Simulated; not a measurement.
# Equation of state of yttrium, hcp

The calculation used an electronic-structure code, DFT, RPBE, plane waves (420 eV) with PAW, scalar-relativistic. (PAW data from PBE, frozen cores regenerated.)

The cell is scaled uniformly from the relaxed one, with fractional coordinates and shape fixed. Energies are extrapolated to zero smearing, pressures are those at the given smearing. Magnetic state: spin not included.

| V (Å³/atom) | E − E₀ (meV/atom) | P (GPa) |
| --- | --- | --- |
| 30.105 | 66.7 | 5.87 |
| 31.473 | 27.3 | 3.59 |
| 32.842 | 6.0 | 1.65 |
| 34.210 | 0.0 | 0.01 |
| 35.579 | 7.0 | -1.39 |
| 36.947 | 25.1 | -2.57 |
| 38.315 | 52.4 | -3.56 |

Task: Fit a third-order Birch-Murnaghan equation.

Result: V₀ = 34.12 Å³/atom, B₀ = 38 GPa, B₀′ = 3.1.

Run times: 7 timed runs behind this (RPBE equation of state; inputs of 2 atoms) needed 2.5 to 3.6 s of wall time each (median 3 s), on 4 threads (processor not recorded). The program was a development build.
